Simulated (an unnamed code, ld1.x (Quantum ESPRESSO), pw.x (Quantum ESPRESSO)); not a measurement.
**From atom to crystal: TM potential for Si**

Si (Z = 14), norm-conserving Troullier–Martins (Kleinman–Bylander form), made with ld1.x (Quantum ESPRESSO) 7.5 (PBE, scalar-relativistic). Core [Ne], reference 3s1 3p0 (charge +3). Waves: 3s (bound): rc 1.70 bohr; 3p (bound, empty): rc 1.45 bohr. Local part: the p channel. Core correction: none.

Atomic tests: cutoffs needed: 15 Ry and 40 Ry (the cutoffs (Ry, on a coarse ladder) from which the occupation-weighted sum of valence levels, in a spherical-Bessel basis at the reference potential, stays within 10 and 1 mRy of its value at 400 Ry) The cutoffs count occupied waves only; the empty 3p level needs 35 Ry at the loose tolerance.; ghost test: no extra level below or beside the all-electron valence levels (s, p, d, f tested) (spherical-Bessel basis up to 400 Ry, 20 bohr box); largest excitation error: +154 meV (all-electron minus pseudo) for 3s2 3p2, out of 7 test configurations.

Crystal test: bcc Si in pw.x 7.5, no spin, 15³ k-points, Fermi–Dirac smearing 0.01 Ry, cutoffs 50/200 Ry. The reference is all-electron LAPW (unnamed code) with the same functional, mesh and smearing; V0 and B0 come from Birch–Murnaghan fits to the pressures at five volumes. Errors are pseudo minus all-electron; Δ is the rms difference of the E(V) curves that follow from these fits, minima aligned, over ±6 % about the mean V0. Mesh and smearing are coarse, so the numbers serve the comparison and aren't converged zero-temperature values; the lattice is a test structure that the element need not adopt.

| V (Å³/atom) | P all-electron (GPa) | P pseudo (GPa) |
| --- | --- | --- |
| 13.863 | 5.77 | 18.99 |
| 14.228 | 2.88 | 14.93 |
| 14.593 | 0.35 | 11.36 |
| 14.958 | -1.86 | 8.22 |
| 15.323 | -3.80 | 5.47 |

All-electron: a0 = 3.083 Å (V0 = 14.65 Å³/atom), B0 = 93.0 GPa.

Pseudopotential: mean pressure error (GPa): +11.12. The pressure does not cross zero within the volumes sampled, so no fit is given. This is a poor potential for the solid.

Q: At the middle volume, how do free energy and pressure move when the wave cutoff is lowered (ecutrho kept at four times it)?

A:

```
cutoff (Ry)  shift of F (meV/atom)  shift of P (GPa)
         22                 +260.3             +1.55
         30                 +182.2             -1.12
         40                  +49.3             -1.35
```

The run at the middle volume (120 k-points, 7 iterations) took about 6.2 s on one core of a shared host (Neoverse-V1, 32 threads, 247 GiB, load 13).
